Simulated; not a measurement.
BeP₂, settings compared

The input file (plane waves):

```yaml
crystal:
  lattice:
    - [5.294019, 0.0, 0.0]
    - [-2.647009, 4.584758, 0.0]
    - [0.0, 0.0, 5.855266]
  atoms:
    - { symbol: Be, position: [0.47, 0.0, 0.3333] }
    - { symbol: Be, position: [0.0, 0.47, 0.66663] }
    - { symbol: Be, position: [0.53, 0.53, 0.99997] }
    - { symbol: P, position: [0.419, 0.269, 0.213] }
    - { symbol: P, position: [0.731, 0.15, 0.54633] }
    - { symbol: P, position: [0.85, 0.581, 0.87967] }
    - { symbol: P, position: [0.269, 0.419, 0.787] }
    - { symbol: P, position: [0.15, 0.731, 0.45367] }
    - { symbol: P, position: [0.581, 0.85, 0.12033] }
  symmetry: { tolerance: 0.0003 }
kpoints:
  mp_grid: { grid: [4, 4, 3], shift: [0, 0, 0] }
magnetization:
  spin_polarized: false
scf:
  occupations: { method: cold, width: 0.0132 }
hamiltonian:
  pseudopotentials: { kind: paw }
  xc: r2scan
basis:
  ecutwfc: 500
output:
  forces: true
  stress: true
  eigenvalues: true
  write_density: true
  write_potential: true
  elf: true
  volumetric_format: npy
```

The command:

```bash
dft run input.yaml --threads 1 --pin off --max-ram 2560MiB --backend cpu --events-out ev --progress --plain --runs-dir out
```

Origin of the cell: a known structure type with other elements, at an estimated volume, so it need not be a known compound.

Output of this run (shortened):

```
SCF iter   1: F=—  HF=-4817.215297 eV  Δρ=6.03e-3  dr2=5.07e-2  dr2_τ=4.22e-1
SCF iter   2: F=—  HF=-4817.332139 eV  S|Δr|=    0.00e0  Δρ=3.54e-3  dr2=1.61e-2  dr2_τ=3.84e-4  defer=26
SCF iter   3: F=—  HF=-4817.336028 eV  S|Δr|=    0.00e0  Δρ=5.29e-4  dr2=3.48e-4  dr2_τ=7.91e-5  defer=26
SCF iter   4: F=—  HF=-4817.336196 eV  S|Δr|=    0.00e0  Δρ=2.01e-4  dr2=6.06e-5  dr2_τ=1.65e-6  defer=26
SCF iter   5: F=—  HF=-4817.336245 eV  S|Δr|=    0.00e0  Δρ=4.44e-5  dr2=2.66e-6  dr2_τ=5.16e-8  defer=26
SCF iter   6: F=-4817.336248 eV  HF=-4817.336248 eV  S|Δr|=    0.00e0  Δρ=6.78e-6  dr2=4.89e-8  dr2_τ=9.88e-9
SCF 1 converged in 6 iterations: F = -4817.336248 eV  dr2 = 4.89e-8
SCF converged after 6 iterations
Stability not checked: this state was not tested for a lower state beside it, because cold or Methfessel-Paxton smearing, or corrected tetrahedra, fill the levels in a way that the test cannot read (fill_not_monotonic; […]
Free energy (F): -4817.336248 eV
Harris-Foulkes:  -4817.336248 eV  (|F-HF|=3.62e-8)
Internal energy: -4817.335943 eV  (E = F + TS)
E sigma→0 (E₀):  -4817.336146 eV
Entropy (-TS):   -0.000305 eV (-0.034 meV/atom)
Fermi energy:    6.366941 eV
--- Per-component energies (eV) ---
  E_band       = 0.171420
  E_kinetic    = 521.007275
  E_local      = -579.633111  (includes V_loc(G=0)·N_el)
  E_nonlocal   = 232.255966
  E_hartree    = 164.377200
  E_xc         = -413.952988
  E_vxc        = -468.310058  (∫ρ·V_xc dr)
  E_paw        = -3642.766357  (= ΣΔE_a)
  E_vpaw       = -56.149774  (= ΣTr[D̂ρ^β])
  E_aug_tail   = 0.000002  (compensation charges beyond the density's cutoff)
  E_vtau       = 22.245881  (kinetic-family band-sum trace: ∫τ·v_τ [+ j·A + Jᵃ·Aᵃ] dr)
  E_ewald      = -1098.042795
  E_core_change = -0.581134  (= ΣΔE_core)
  E_smearing   = -0.000305  (= −TS)
  Σ components = -4817.336248   (vs F -4817.336248, Δ=0.00e0)
--- Forces (eV/Å), atoms counted from 1 ---
[… 4 lines left out …]
  atom   5  P      0.932883    -2.893000     1.066354
  atom   6  P      2.038970     2.254401     1.066354
  atom   7  P      2.038969    -2.254401    -1.066354
  atom   8  P     -2.971853    -0.638599    -1.066354
  atom   9  P      0.932884     2.893000    -1.066354
  max |Σ_I F_I| component: 4.44e-16 eV/Å
--- Stress (GPa, compression-positive) ---
       43.483732       0.000000       0.000000
        0.000000      43.483732       0.000000
        0.000000       0.000000      41.325511
  P = ⅓ Tr σ = 42.7643 GPa (427.643 kbar)
```

The same input was run again with these changes:

1. `kpoints.mp_grid.grid` [4, 4, 3] → [2, 2, 2]; `scf.occupations.width` 0.0132 → default; `scf.occupations.method` cold → tetrahedron
2. `scf.convergence.dr2_threshold` default → 1.0e-09
3. `scf.mixing.preconditioner` default → none; `scf.occupations.method` cold → methfessel_paxton; `scf.occupations.width` 0.0132 → 0.005; `scf.eigensolver.kind` default → davidson
4. `crystal.lattice` scaled; `scf.max_iter` default → 100

```tsv
run	end	SCF iterations	P (GPa)	max force component (eV/Å)	moment (μB)	ΔE(σ→0) (meV/atom)
base	converged	6	42.76	2.972	–	0
1	converged	7	43.61	2.660	–	26.53
2	converged	8	42.76	2.972	–	0.00
3	converged	7	42.78	2.984	–	0.02
4	converged	7	334.72	12.094	–	–
```

Energies are compared only where functional, datasets, charge and starting cell are the same.

Not properties of the system: run 1 (too coarse or loose: `kpoints.mp_grid.grid` = [2, 2, 2]), run 4 (a lattice far too small).

Caveats of the base run: the given cell is far from equilibrium, with atoms too close or a volume far off; the k mesh is coarse if the cell is a metal.

Run 1: forces and stress under tetrahedra may miss the slope of the energy.

The base run took 5.5 s on 1 thread of Intel(R) Xeon(R) 6975P-C (Granite Rapids) (shared host), peak memory 0.66 GiB, from the program's own first density.
